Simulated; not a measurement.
## Zr started on a Li site and Zr started on a Li site, 6.20 Å apart on the ideal sites in rocksalt LiCl, 64 atoms, charge 0

All numbers come from an electronic-structure code (PAW, plane waves, no spin–orbit coupling) at the single k point (¼, ¼, ¼) without its symmetry partners. The atoms were relaxed with PBEsol in a fixed cell; other functionals are single points on those atoms unless said otherwise. The valence top and gap of the host come from its small cell on a dense mesh, with the band extrema sought between the mesh points, lined up by the mean potential, PBEsol gap 6.34 eV, r²SCAN gap 7.46 eV.

Cell: a = 10.133 Å, b = 10.133 Å, c = 10.133 Å, α = 90.00°, β = 90.00°, γ = 90.00°.

Nearest atoms after relaxation, from the placed atom (for vacancies from the middle of the vacant sites): Cl at 2.61 Å, Cl at 2.61 Å, Cl at 2.61 Å, Cl at 2.65 Å, Cl at 2.65 Å, Cl at 2.65 Å, Li at 3.26 Å, Li at 3.48 Å.

Chemical potentials μ are those of reference phases of the elements at zero temperature by the same functional (the usual solids, diamond for C, grey Sn, and the molecules H2, N2, O2, F2, Cl2, Br2 and S8).

| functional | E(defect) − E(host) − Σ nμ + q·E_VBM (eV) | monopole (eV) | alignment (eV) | formation energy at E_F = VBM (eV) | moment (μB) | wall time, shared host |
| --- | --- | --- | --- | --- | --- | --- |
| PBEsol | 10.47 | 0.00 | 0.00 | 10.47 | 0 (no spin) | 48 s on 8 threads of Platinum 8488C (relaxation) |
| r²SCAN | 11.54 | 0.00 | 0.00 | 11.54 | 0 (no spin) | 35 s on 8 threads of Platinum 8488C |

r²SCAN one-electron levels near the gap (the ten most localised at most), from the host's valence top:

```tsv
level (eV)	spin	filling	atoms sharing it	element of the atom with most weight
5.89	both	2.00	5.3	Zr
6.02	both	1.99	5.2	Zr
6.06	both	1.71	4.9	Zr
6.09	both	0.29	4.9	Zr
6.16	both	0.00	4.8	Zr
6.33	both	0.00	4.4	Zr
```

The runs had no spin polarisation though PBEsol leaves holes or close levels at the Fermi level; a state of higher spin may be lower.

All elements are taken at their own reference at once; growth conditions shift these energies, within the limits that competing phases set.

One k point and a cell of this size can leave errors of several tenths of an eV in such numbers.

Hardware used for the timed runs behind this: 8 threads of Intel Xeon Platinum 8488C. The machines were shared, and the program was a development build.
